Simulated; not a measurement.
## Ti2S: from a trial structure to a relaxed crystal

The calculation used an electronic-structure code, DFT PBE, scalar-relativistic, plane waves, PAW. Cutoff 420 eV, Γ-centred k mesh, Gaussian smearing, no spin polarisation in the final step.

Ti2S was placed on the 3R molybdenite structure type (R3m, No. 160), with S in place of Mo, Ti in place of S, at a guessed volume.

```
Ti S
1.0
     1.51661    0.87561    5.87207
    -1.51661    0.87561    5.87207
     0.00000   -1.75123    5.87207
Ti S
2 1
Direct
  0.74840 0.74840 0.74840
  0.58490 0.58490 0.58490
  0.00000 0.00000 0.00000
```

Cell and atoms relax at zero pressure; the relaxation can't lower the symmetry of the start. After a coarse first stage the cell is made exact in the group found at 0.06 Å.

Energies over the elements count from the elements' standard structures at the same level, with no empirical corrections.

Q: Describe the relaxed structure.

A: It keeps R3m (No. 160). The result has the 3R molybdenite structure. Conventional cell: a = 3.170 Å, c = 16.619 Å. Ti on Wyckoff site a (1 atom of the primitive cell) has 3 S at 2.46 Å; Ti on Wyckoff site a (1 atom of the primitive cell) is coordinated by 3 S at 2.48 Å; S has 6 Ti at 2.46–2.48 Å.

Space group R3m:H (No. 160). a = 3.170 Å, b = 3.170 Å, c = 16.619 Å, α = 90.00°, β = 90.00°, γ = 120.00°
```tsv
atom	site	symmetry	x	y	z
Ti	3a	3m	0.0000	0.0000	0.2337
Ti	3a	3m	0.3333	0.6667	0.1003
S	3a	3m	0.6667	0.3333	0.3327
```

Q: What are its volume, energy, density and gap?

A: The volume per atom is 16.07 Å³ and the density is 4.40 g/cm³. The energy over the elements is -0.93 eV/atom. The gap on the 18×18×18 mesh is 0 eV (a metal).

The final run used a 18×18×18 mesh on its 3-atom cell and 0.10 eV smearing. The k mesh leaves about 4 meV/atom of noise in metals. A structure relaxed within its symmetry needn't be a true minimum.

Cost: 3 runs of about 7 core-minutes in all, on AMD EPYC 7R43 (Zen 3) (shared hosts).